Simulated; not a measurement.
2 distorted cells of BF, built from the CsCl structure. PBE, all-electron LAPW, scalar-relativistic, Dirac core shells, point nuclei. Brillouin zone: 3×3×3 Γ-centred, Fermi–Dirac smearing of 0.15 eV; a denser mesh would shift the values. In metals such a mesh can move stress, forces and moments by their own size. The run is spin-unpolarised.

(1) Rank the cells by free energy an atom on this mesh, lowest first.
A.
12.02 Å³ an atom
```
CELL_PARAMETERS angstrom
2.94749 0.12097 0.02649
0.12097 2.86939 0.01568
0.02649 0.01568 2.84848
ATOMIC_POSITIONS crystal
F 0.95222 0.65367 0.62321
B 0.36611 0.15171 0.06010
```
B.
10.29 Å³ an atom
```
CELL_PARAMETERS angstrom
2.78310 -0.00043 -0.09749
-0.00043 2.70059 -0.10428
-0.09749 -0.10428 2.74670
ATOMIC_POSITIONS crystal
F 0.56188 0.26857 0.19420
B 0.26035 0.05207 0.89502
```

## Answers

(1) B (lowest), A (+0.81 eV an atom).
